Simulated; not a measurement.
The system is Te2Os.

```
CELL_PARAMETERS angstrom
0.00000 3.35547 3.35547
3.35547 0.00000 3.35547
3.35547 3.35547 0.00000
ATOMIC_POSITIONS crystal
Os 0.00000 0.00000 0.00000
Te 0.25000 0.25000 0.25000
Te 0.75000 0.75000 0.75000
```

The cell comes from a database or a generator and needn't be the stable form of this composition.

Base run:

| Quantity | Value |
| --- | --- |
| Program | unnamed code |
| Functional | LDA |
| Potentials or basis | built-in PAW |
| Cutoff | 420 eV (not typed: the program's choice for these potentials) |
| k mesh | 7 × 7 × 7 |
| Occupations | fermi-dirac, width 0.05 eV |
| Spin | no spin polarisation |

Its results: band gap on the k mesh none (metal or under the smearing width); pressure -13.5 GPa.

**Question.** After a change of settings the same cell gave: band gap on the k mesh none (metal or under the smearing width); pressure -9.1 GPa. Which change was it?
A. functional from LDA to r2SCAN; cutoff from 420 eV (not typed: the program's choice for these potentials) to 500 eV (not typed: the program's choice for these potentials)
B. functional from LDA to RPBE
C. functional from LDA to BLYP
D. functional from LDA to PBEsol

**Answer.** A.

Caveats: spin-orbit coupling is left out, which moves the levels of the heavy elements; the PAW data sets come from PBE, with cores solved anew for the run's functional, which leaves a small shift of forces and pressure.

Runs at the PBE level aren't shown here.

Timing: 6 timed runs behind this (inputs of 3 atoms) took 5 to 9.6 s of wall time each (median 5.1 s), on 2 threads of Arm Neoverse V1. Among them: PBEsol band structure, 5 s; LDA band structure, 5 s; RPBE band structure, 5.1 s; BLYP band structure, 7.7 s; r2SCAN band structure, 9.6 s. The times give a sense of scale, and aren't a controlled comparison. The hosts were shared, so the times are rough. The program was a development build.
